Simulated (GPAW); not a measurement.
**VAs in GPAW: convergence with bands over the usual count**

The system is VAs.

```
V As
1.0
     3.06811    0.00000    0.00000
     0.00000    3.06811    0.00000
     0.00000    0.00000    3.06811
V As
1 1
Direct
  0.00000 0.00000 0.00000
  0.50000 0.50000 0.50000
```

The cell was built by a generator and needn't be a form met in nature.

* Program: GPAW 26.7.0
* Task: convergence study
* Functional: LDA
* Potentials or basis: the program's PAW data sets (release 1.2.1) made for this functional
* Cutoff: 600 eV
* Basis: pw
* k mesh: 7 × 7 × 7
* Occupations: fermi-dirac, width 0.05 eV
* Spin: collinear spin, ferromagnetic start
* Starting moments: [2.0, 0.0] μB

These are the settings of the first run; the series varies bands over the usual count, with any setting tied to it.

Hardware: 1 thread of Intel(R) Xeon(R) 6975P-C (Granite Rapids), with other jobs on the host.

```csv
bands over the usual count,"energy less the tightest run, at zero smearing (meV/atom)",SCF cycles,CPU time (s),peak memory (GiB)
0.72,0.00,13,8.4,0.15
0.8,0.00,13,9,0.15
0.9,0.00,14,9.9,0.15
1,0.00,13,11,0.15
1.3,0.00,13,14,0.15
1.7,0.00,13,17,0.16
2.5,0.00,14,26,0.17
```

Against the tightest run, the energy stays within 1 meV/atom from 0.72 on. The tightest run that finished is the yardstick and may itself not be fully converged.
